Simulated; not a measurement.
# Te₂As polymorphs, one row open

Computed with DFT PBE, scalar-relativistic, plane waves, PAW. Settings: cutoff 420 eV, Γ-centred meshes spaced at most about 0.3 Å⁻¹, and about 0.25 Å⁻¹ or finer for metals (2π included), Gaussian smearing. No spin polarisation.

Temperature and zero-point effects are left out. Rows are sorted by volume; energies count from the lowest form computed. Coordination counts all near atoms (for each partner element, those within 1.25 times its shortest distance or 1.15 times the sum of covalent radii, where it is the nearest in units of that sum or under 1.3; a plus sign parts groups by distance over the sum of covalent radii; the shortest distance is added where it exceeds 1.18 times the sum of covalent radii; a slash parts the counts of unlike sites). The table shows 7 of 8 forms computed.

| row | form | source | atoms | coordination | V (Å³/atom) | gap on mesh (eV) | ΔE (meV/atom) |
| --- | --- | --- | --- | --- | --- | --- | --- |
| 1 | P6/mmm | invented | 3 | Te 5, As 2 from 3.1 Å | 26.1 | 0 | 477 |
| 2 | P-3m1 | invented | 6 | Te 6, As 6 | 28.2 | 0 | 32 |
| 3 | anti-cadmium iodide type, P-3m1 | invented | 3 | Te 6, As 6 | 28.4 | 0 | ? |
| 4 | anti-cadmium chloride type, R-3m | invented | 3 | Te 3+12, As 6 | 28.5 | 0 | 36 |
| 5 | anti-fluorite type, Fm-3m | invented | 3 | Te 10 from 3.1 Å, As 8 from 3.1 Å | 29.8 | 0 | 297 |
| 6 | C2/m | invented | 6 | Te 3/14, As 5 | 30.4 | 0 | 0 |
| 7 | Pmmm | invented | 3 | Te 4, As 4+2 | 32.1 | 0 | 27 |

The cell of row 3:

Space group P-3m1 (No. 164). a = 4.256 Å, b = 4.256 Å, c = 5.432 Å, α = 90.00°, β = 90.00°, γ = 120.00°
```csv
atom,site,symmetry,x,y,z
Te,2d,3m.,0.6667,0.3333,0.6981
As,1a,-3m.,0.0000,0.0000,0.0000
```

Problem. Estimate the missing energy, and say where the row ranks.

Solution. 14 meV/atom, which puts it above row 6 and below row 7. Counting all near atoms, row 3 has Te 6, As 6 and the lowest form (row 6) has Te 3/14, As 5. The lowest form (row 6) holds Te–Te pairs (shortest 2.81 Å); in row 3 the shortest Te–Te distance is 3.27 Å, near bonding range too.

An observed structure of this formula, if there is one, may be missing.

For metals, differences of a few meV/atom aren't resolved. Weakly bound directions are ill-defined at this level, which has no dispersion term (C2/m, Pmmm, R-3m), and this can change margins and order among such cells. These runs have no spin–orbit coupling, which can matter for Te. In P-3m1 at 28.4 Å³/atom, Pmmm, R-3m, Fm-3m, P6/mmm an odd number of electrons in the primitive cell allows no gap without spin; a larger cell or a magnetic state could open one. Cells relaxed within their symmetry can be saddle points. Some types were kept out of the candidates beforehand, so the set may lack a known form.
